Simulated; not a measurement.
Level of theory: DFT PBE, scalar-relativistic, plane waves, PAW. All cells share a 420 eV cutoff and Γ-centred k meshes spaced at most about 0.3 Å⁻¹ (about 0.25 or finer for metals, 2π included). No spin polarisation.

Each guess is relaxed in cell and atoms at zero pressure, on a coarse mesh first where it starts far from rest and then on a converged one. The steps can't lower the symmetry of the start, but it can rise. Energies are static (0 K, no zero-point motion).

Two unrelaxed guesses for ScB₂P₃:

Guess 1.

Space group Cmmm (No. 65). a = 4.984 Å, b = 8.969 Å, c = 4.113 Å, α = 90.00°, β = 90.00°, γ = 90.00°
```tsv
atom	site	symmetry	x	y	z
Sc	2a	mmm	0.0000	0.0000	0.0000
B	4f	..2/m	0.7500	0.2500	0.5000
P	4i	m2m	0.0000	0.3220	0.0000
P	2c	mmm	0.5000	0.0000	0.5000
```

Guess 2.

Space group P6mm (No. 183). a = 5.236 Å, b = 5.236 Å, c = 3.678 Å, α = 90.00°, β = 90.00°, γ = 120.00°
```tsv
atom	site	symmetry	x	y	z
Sc	1a	6mm	0.0000	0.0000	0.8888
B	2b	3m.	0.6667	0.3333	0.9631
P	3c	2mm	0.5000	0.5000	0.4595
```

**Question.** Where do they end, and which end is lower?

**Answer.** Guess 1 ends lower, by 189 meV/atom. Guess 1: Cmmm at 15.3 Å³/atom → Cmmm at 14.6 Å³/atom; Guess 2: P6mm at 14.6 Å³/atom → P6/mmm at 12.5 Å³/atom. The shortest distance is 1.63 Å (B–B) in the end of guess 1 and 2.15 Å (B–P) in the end of guess 2. The end of guess 1 holds B–B chains (shortest 1.63 Å); in the end of guess 2 the shortest B–B distance is 2.98 Å. End of guess 1. Conventional cell: a = 3.251 Å, b = 13.672 Å, c = 3.941 Å. Sc is surrounded by 4 P at 2.55 Å, 4 P at 2.95 Å and 2 Sc at 3.25 Å; around B lie 2 B at 1.63 Å and 4 P at 2.34 Å; P on a site of symmetry m2m is surrounded by 4 B at 2.34 Å, 2 P at 2.52 Å and 2 Sc at 2.95 Å; 1 more site not described. End of guess 2. Conventional cell: a = 5.384 Å, c = 2.978 Å. Around Sc lie 2 Sc at 2.98 Å, 12 P at 3.08 Å and 6 B at 3.11 Å; B has 6 P at 2.15 Å, 5 B at 2.98–3.11 Å and 3 Sc at 3.11 Å; P is surrounded by 4 B at 2.15 Å, 4 P at 2.69 Å, 2 P at 2.98 Å and 4 Sc at 3.08 Å.

Ends held by symmetry can be saddle points. Neither end is the lowest form computed: that has space group I4/mmm (No. 139) and lies 63 meV/atom below the better end. Even the lowest of the cells shown lies +0.18 eV/atom against the elements. Some types were kept out of the candidates beforehand, so the set may lack a known form.
